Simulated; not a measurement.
The calculation used an electronic-structure code, DFT PBE, scalar-relativistic, plane waves, PAW. All cells share a 420 eV cutoff and Γ-centred k meshes spaced at most about 0.3 Å⁻¹ (about 0.25 or finer for metals, 2π included). No spin polarisation.

These are static total energies at zero pressure.

Compare these two cells of LaNb₄O, each relaxed at this level.

A.

```
La Nb O
1.0
     4.96424    0.00000    0.00000
    -2.48212    4.29916    0.00000
     0.00000    0.00000    5.38244
La Nb O
1 4 1
Direct
  0.00000 0.00000 0.00000
  0.33333 0.66667 0.25079
  0.66667 0.33333 0.74921
  0.33333 0.66667 0.74921
  0.66667 0.33333 0.25079
  0.00000 0.00000 0.50000
```

B.

```
La Nb O
1.0
     3.77290    0.00000    0.00000
     0.00000    3.77290    0.00000
     0.00000    0.00000    8.87856
La Nb O
1 4 1
Direct
  0.50000 0.50000 0.50000
  0.00000 0.00000 0.77755
  0.50000 0.50000 0.15662
  0.50000 0.50000 0.84338
  0.00000 0.00000 0.22245
  0.00000 0.00000 0.00000
```

Problem. Which is lower in energy, and by how much?

Solution. B is lower, by 264 meV/atom. A has space group P6/mmm (No. 191), 19.1 Å³/atom and no gap on its mesh; B has space group P4/mmm (No. 123), 21.1 Å³/atom and no gap. Counting La or Nb atoms around O (for each partner element, those within 1.25 times its shortest distance or 1.15 times the sum of covalent radii, where it is the nearest in units of that sum or under 1.3), A and B both have O 2. The lower one is the more open, so pressure narrows the difference. Even the lower one lies +0.26 eV/atom against the reference forms of the elements (uncorrected), so neither is stable at this level. Both come from invented guesses. The lowest form computed isn't among them: it has space group P4/mmm (No. 123), 21.8 Å³/atom and lies 146 meV/atom below the best shown.

A magnetic state wasn't ruled out in cells without spin, among them P6/mmm, P4/mmm. Cells relaxed within their symmetry can be saddle points. Some candidate types were left out of the draw beforehand, so a known form may be missing.
